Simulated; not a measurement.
A crystal relaxed with r2SCAN has space group Pmc2_1 (No. 26) and a = 3.145 Å, b = 5.438 Å, c = 5.092 Å.

| atom | site | x | y | z |
| --- | --- | --- | --- | --- |
| Al | 2a | 0.0000 | 0.3342 | 0.0019 |
| Ga | 2b | 0.5000 | 0.8317 | 0.0014 |
| Xx | 2a | 0.0000 | 0.3404 | 0.6302 |
| Xx | 2b | 0.5000 | 0.8266 | 0.6164 |

r2SCAN gives an indirect gap of 3.564 eV, from Γ–X (0.03 of the way from Γ) to Γ; the least direct gap is 3.565 eV at Γ. Least and direct gap differ so little that the kind isn't settled. HSE06 gives an indirect gap of 4.373 eV, from Γ–X (0.03 of the way from Γ) to Γ; the least direct gap is 4.374 eV at Γ. Least and direct gap differ so little that the kind isn't settled. With PBE the gap is 3.05 eV and direct, at Γ. Meshes: r2SCAN 8×6×6, HSE06 6×4×4, PBE 8×6×6. r2SCAN's ε∞ is 4.7 along x and y, 4.9 along z.

Task: Which element is Xx?
A. Bi
B. P
C. N
D. As

Result: C. Xx is N: AlGaN2, ordered on the wurtzite lattice (Pmc2_1) with 8 atoms a cell. Al has 4 N at 1.89 Å; Ga has 4 N at 1.94–1.96 Å; N has 2 Al at 1.89 Å and 2 Ga at 1.94 Å; N has 2 Al at 1.89 Å and 2 Ga at 1.95–1.96 Å.

The calculation is spin-unpolarised, and the structure need not be a phase that has been made.

The runs are scalar-relativistic, without spin-orbit coupling.

Where an edge lies off the special points, it is a point of the mesh or the k point where a search put PBE's edge or least direct gap, reused for the other functionals, whose own edges may lie a little apart.

The meshes of the hybrids are coarse, so their gaps aren't converged to the digits shown.

Run times: 7 timed runs behind this (inputs of 8 atoms) took 12 s to 2.3 min of wall time each (median 41 s), on 4 threads of Arm Neoverse V1. Among them: PBE band structure, 12 s; r2SCAN single point, 17 s; r2SCAN relaxation, 37 s; PBE relaxation, 41 s; HSE06 single point, 2.3 min. Each time covers all that its run computed. The hosts were shared, so the times are rough. The program was a development build.
